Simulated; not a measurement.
Level of theory: DFT PBE, scalar-relativistic, plane waves, PAW. Settings: cutoff 420 eV, Γ-centred meshes spaced at most about 0.3 Å⁻¹, and about 0.25 Å⁻¹ or finer for metals (2π included), Gaussian smearing. No spin polarisation in the final relaxations.

Temperature and zero-point effects are left out.

Compare these two cells of TaBr3F2, each relaxed at this level.

1.

```cif
data_structure
_symmetry_space_group_name_H-M 'P-3m1'
_symmetry_Int_Tables_number 164
_cell_length_a 3.7149
_cell_length_b 3.7149
_cell_length_c 10.0930
_cell_angle_alpha 90.000
_cell_angle_beta 90.000
_cell_angle_gamma 120.000
_cell_volume 120.62
loop_
_atom_site_label
_atom_site_type_symbol
_atom_site_symmetry_multiplicity
_atom_site_Wyckoff_symbol
_atom_site_fract_x
_atom_site_fract_y
_atom_site_fract_z
_atom_site_occupancy
Ta1 Ta 1 a 0.00000 0.00000 0.00000 1
Br1 Br 1 b 0.00000 0.00000 0.50000 1
Br2 Br 2 d 0.66667 0.33333 0.22578 1
F1 F 2 d 0.33333 0.66667 0.04628 1
```

2.

```cif
data_structure
_symmetry_space_group_name_H-M 'R-3m:H'
_symmetry_Int_Tables_number 166
_cell_length_a 9.3237
_cell_length_b 9.3237
_cell_length_c 6.2552
_cell_angle_alpha 90.000
_cell_angle_beta 90.000
_cell_angle_gamma 120.000
_cell_volume 470.93
loop_
_atom_site_label
_atom_site_type_symbol
_atom_site_symmetry_multiplicity
_atom_site_Wyckoff_symbol
_atom_site_fract_x
_atom_site_fract_y
_atom_site_fract_z
_atom_site_occupancy
Ta1 Ta 3 b 0.00000 0.00000 0.50000 1
Br1 Br 9 e 0.66667 0.83333 0.33333 1
F1 F 6 c 0.00000 0.00000 0.20166 1
```

Task: Which would you expect to be lower, and how large is the difference?

Result: Cell 2 is lower, by 296 meV/atom. Cell 1 has space group P-3m1 (No. 164), 20.1 Å³/atom and no gap on its mesh; cell 2 has space group R-3m (No. 166), 26.2 Å³/atom and no gap. Counting Br or F atoms around Ta (for each partner element, those within 1.25 times its shortest distance or 1.15 times the sum of covalent radii, where it is the nearest in units of that sum or under 1.3; a plus sign parts groups by distance over the sum of covalent radii), cell 1 has Ta 12 and cell 2 has Ta 2+6. In cell 1, Ta has 6 F at 2.20 Å and 6 Br at 3.13 Å; Br on a site of symmetry -3m is surrounded by 6 Br at 3.50 Å and 6 Br at 3.71 Å (long against covalent radii, as for large ions); F has 3 Ta at 2.20 Å, 3 F at 2.34 Å and 4 Br at 2.75–2.81 Å; 1 more site not described. In cell 2, around Ta lie 2 F at 1.87 Å and 6 Br at 2.89 Å; around Br lie 2 F at 2.81 Å and 2 Ta at 2.89 Å; around F lie 1 Ta at 1.87 Å, 1 F at 2.52 Å and 3 Br at 2.81 Å. Both come from invented guesses.

Weakly bound directions are ill-defined at this level, which has no dispersion term (P-3m1), and this can change margins and order among such cells. These runs have no spin–orbit coupling, which can matter for Ta. The zero gap of R-3m may come from the functional, which often closes small gaps. A magnetic state wasn't ruled out in cells without spin, among them P-3m1, R-3m. Cells relaxed within their symmetry can be saddle points.

Time and hardware: of two of the runs behind this (PBE cell relaxation; inputs of 6 atoms), the shorter took 2.2 min of wall time and the longer 6.6 min, on one thread of Intel Xeon at 2.5 GHz (Skylake/Cascade Lake). Launch command: `dft run input.yaml --threads 1 --pin off --max-ram 2560MiB --backend cpu --events-out ev --progress --plain --runs-dir out`. The hosts were shared with other jobs. The program was a development build.
